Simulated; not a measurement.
NaZrS$_{2}$ in the program, single run

The command:

```bash
dft run input.yaml --threads 1 --pin off --max-ram 2560MiB --backend cpu --events-out ev --progress --plain --runs-dir out
```

The input file (plane waves):

```yaml
crystal:
  lattice:
    - [3.870922, 0.0, 0.0]
    - [-1.935461, 3.352321, 0.0]
    - [0.0, -2.234877, 6.407556]
  atoms:
    - { symbol: Zr, position: [0.0, 0.0, 0.0] }
    - { symbol: S, position: [0.259, 0.518, 0.777] }
    - { symbol: S, position: [0.741, 0.482, 0.223] }
    - { symbol: Na, position: [0.5, 0.0, 0.5] }
  symmetry: { tolerance: 0.0003 }
kpoints:
  mp_grid: { grid: [6, 6, 6], shift: [0, 0, 0] }
magnetization:
  spin_polarized: false
scf:
  occupations: { method: cold, width: 0.15 }
hamiltonian:
  pseudopotentials: { kind: paw }
  xc: pbe
basis:
  ecutwfc: 420
output:
  forces: true
  stress: true
  eigenvalues: true
```

Origin of the cell: a known structure type with other elements, at an estimated volume, so it need not be a known compound.

Output (shortened):

```
Warning: crystal.lattice misses the space group found at crystal.symmetry.tolerance 3.0e-4 in a digit that the deck types, which is why this is a warning: making the lattice exact moves one o […]
Pseudopotentials: kind: paw
Pseudopotential: Zr, paw, valence charge 12, recommended cutoff 420 eV (normal), Zr.paw
Pseudopotential: S, paw, valence charge 6, recommended cutoff 420 eV (normal), S.paw
Pseudopotential: Na, paw, valence charge 9, recommended cutoff 420 eV (normal), Na.paw
Functional definition: PBE
  exchange = pbe_x(kappa = kappa, mu = beta*pi^2/3)
  correlation = pbe_c(beta = beta)
Crystal: 4 atoms, lattice volume = 83.148 Å³
Basis set: ecut = 420 eV, 1665 PW (Γ), exchange–correlation on 54×54×96 points (8 copies of the dense FFT grid, shifted against one another)
Bands: 21, of which v1, the nominal top of the filled ones, is band 17 counted from 1 (16 counted from 0)
Symmetry: 12 space group operations
[… 8 lines left out …]
Initial density: superposition of atomic densities (neutral atoms: chi_scale 0, normalization atom), corrected by the library's trained network
Functional: x = pbe(κ = 0.804, μ = 0.219515), c = pbe(β = 0.066725)
SCF iter   1: F=—  HF=-7480.268503 eV  Δρ=2.67e-3  dr2=2.09e-2
SCF iter   2: F=—  HF=-7480.265281 eV  S|Δr|=    0.00e0  Δρ=1.44e-3  dr2=6.75e-3
SCF iter   3: F=—  HF=-7480.264146 eV  S|Δr|=    0.00e0  Δρ=4.75e-4  dr2=1.04e-3
SCF iter   4: F=—  HF=-7480.263876 eV  S|Δr|=    0.00e0  Δρ=2.05e-4  dr2=8.47e-5
SCF iter   5: F=—  HF=-7480.263804 eV  S|Δr|=    0.00e0  Δρ=7.19e-5  dr2=4.34e-6
SCF iter   6: F=—  HF=-7480.263804 eV  S|Δr|=    0.00e0  Δρ=2.65e-5  dr2=6.02e-7
SCF iter   7: F=-7480.263805 eV  HF=-7480.263805 eV  S|Δr|=    0.00e0  Δρ=8.84e-6  dr2=9.70e-8
SCF 1 converged in 7 iterations: F = -7480.263805 eV  dr2 = 9.70e-8
SCF converged after 7 iterations
Stability not checked: this state was not tested for a lower state beside it, because cold or Methfessel-Paxton smearing, or corrected tetrahedra, fill the levels in a way that the test cannot read (fill_not_monotonic; […]
Free energy (F): -7480.263805 eV
Harris-Foulkes:  -7480.263805 eV  (|F-HF|=2.95e-8)
Internal energy: -7480.255389 eV  (E = F + TS)
E sigma→0 (E₀):  -7480.260999 eV
Entropy (-TS):   -0.008416 eV (-2.104 meV/atom)
Fermi energy:    8.814626 eV
--- Per-component energies (eV) ---
  E_band       = -336.950169
  E_kinetic    = 667.698926
  E_local      = -2257.499939  (includes V_loc(G=0)·N_el)
  E_nonlocal   = 250.531413
  E_hartree    = 774.753402
  E_xc         = -396.278054
  E_vxc        = -417.763898  (∫ρ·V_xc dr)
  E_paw        = -4417.350461  (= ΣΔE_a)
  E_vpaw       = -129.418019  (= ΣTr[D̂ρ^β])
  E_aug_tail   = 0.000008  (compensation charges beyond the density's cutoff)
  E_ewald      = -2102.110685
  E_smearing   = -0.008416  (= −TS)
  Σ components = -7480.263805   (vs F -7480.263805, Δ=0.00e0)
--- Forces (eV/Å), atoms counted from 1 ---
  atom   1  Zr    -0.000000     0.000000     0.000000
  atom   2  S      0.000000    -0.000000    -0.110893
  atom   3  S      0.000000     0.000000     0.110893
  atom   4  Na     0.000000     0.000000    -0.000000
  max |Σ_I F_I| component: 9.25e-18 eV/Å
--- Stress (GPa, compression-positive) ---
       -4.768027       0.000000      -0.000000
       -0.000000      -4.768027       0.000002
       -0.000000       0.000002       2.272620
  P = ⅓ Tr σ = -2.4211 GPa (-24.211 kbar)
```

Caveats: no moments, though an odd count or open d shells may carry them; the k mesh is coarse if the cell is a metal.

Time: 5.2 s on 1 thread of Arm Neoverse V1, with other jobs on the host, peak memory 0.36 GiB, from the program's own first density.
